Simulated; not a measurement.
Method: DFT PBE, scalar-relativistic, plane waves, PAW. All cells share a 420 eV cutoff and Γ-centred k meshes spaced about 0.3 Å⁻¹ or finer (0.25 for metals, 2π included). No spin polarisation in the final relaxations.

These are static total energies at zero pressure. All come from trial cells, and lower structures may exist.

Task: These unrelaxed guesses for Li₃H₂ are each relaxed within their symmetry. Order them by the energy at which they end, lowest first.
1.

```
Li H
1.0
     3.40289   -2.66767    0.00000
     3.40289    2.66767    0.00000
     0.00000    0.00000    5.26900
Li H
6 4
Cartesian
  1.7014 -0.1845 1.3172
  1.7014 0.1845 3.9517
  5.1043 0.1845 3.9517
  5.1043 -0.1845 1.3172
  3.4029 0.0000 0.0000
  0.0000 0.0000 2.6345
  6.0220 0.0000 0.0000
  4.1866 0.0000 2.6345
  0.7837 0.0000 0.0000
  2.6192 0.0000 2.6345
```

2.

```
Li H
1.0
     4.09378   -2.42017    0.00000
     4.09378    2.42017    0.00000
     0.00000    0.00000    4.33250
Li H
6 4
Direct
  0.74750 0.25250 0.50000
  0.25250 0.74750 0.00000
  0.57870 0.83910 0.41980
  0.42130 0.16090 0.91980
  0.83910 0.57870 0.91980
  0.16090 0.42130 0.41980
  0.49600 0.17480 0.56650
  0.50400 0.82520 0.06650
  0.17480 0.49600 0.06650
  0.82520 0.50400 0.56650
```

3.

```
Li H
1.0
     5.29677   -1.45307    0.00000
     5.29677    1.45307    0.00000
    -1.97666    0.00000    7.39131
Li H
6 4
Direct
  0.86867 0.86867 0.50216
  0.13133 0.13133 0.49784
  0.59722 0.59722 0.17381
  0.40278 0.40278 0.82619
  0.85546 0.85546 0.13714
  0.14454 0.14454 0.86286
  0.46582 0.46582 0.35617
  0.53418 0.53418 0.64383
  0.25637 0.25637 0.27622
  0.74363 0.74363 0.72378
```

4.

```
Li H
1.0
     3.66974    0.00000    0.00000
    -1.34646    3.44565    0.00000
    -1.23205   -0.93319    4.68250
Li H
3 2
Cartesian
  -0.0957 1.8491 2.3598
  1.8623 0.0974 1.2667
  1.1645 2.2775 4.3577
  -1.2198 0.3155 3.6715
  0.2443 0.3609 1.4075
```

Result: 4 (ends in Immm, 0 meV/atom), 3 (ends in C2/m, 21 meV/atom), 2 (ends in Cmc2_1, 31 meV/atom), 1 (ends in I4/mmm, 47 meV/atom).

For metals, differences of a few meV/atom aren't resolved. With hydrogen, zero-point motion can shift such differences by 10 meV/atom or more. A magnetic state wasn't ruled out in cells without spin, among them Immm, I4/mmm. With atoms moved at random, C2/m (by 43 meV/atom) fell into a lower structure; Cmc2_1 came back. Without a clear test, and held by symmetry: Immm and I4/mmm. Some candidate types were left out of the draw beforehand, so a known form may be missing.

Run times: 8 of the runs behind this (PBE cell relaxation; inputs of 5 to 10 atoms) needed 11 to 65 s of wall time each (median 19 s), on one thread of Intel Xeon 6975P-C (Granite Rapids). Launch command: `dft run input.yaml --threads 1 --pin off --max-ram 2560MiB --backend cpu --events-out ev --progress --plain --runs-dir out`. The hosts were shared, so the times are rough. The program was a development build.
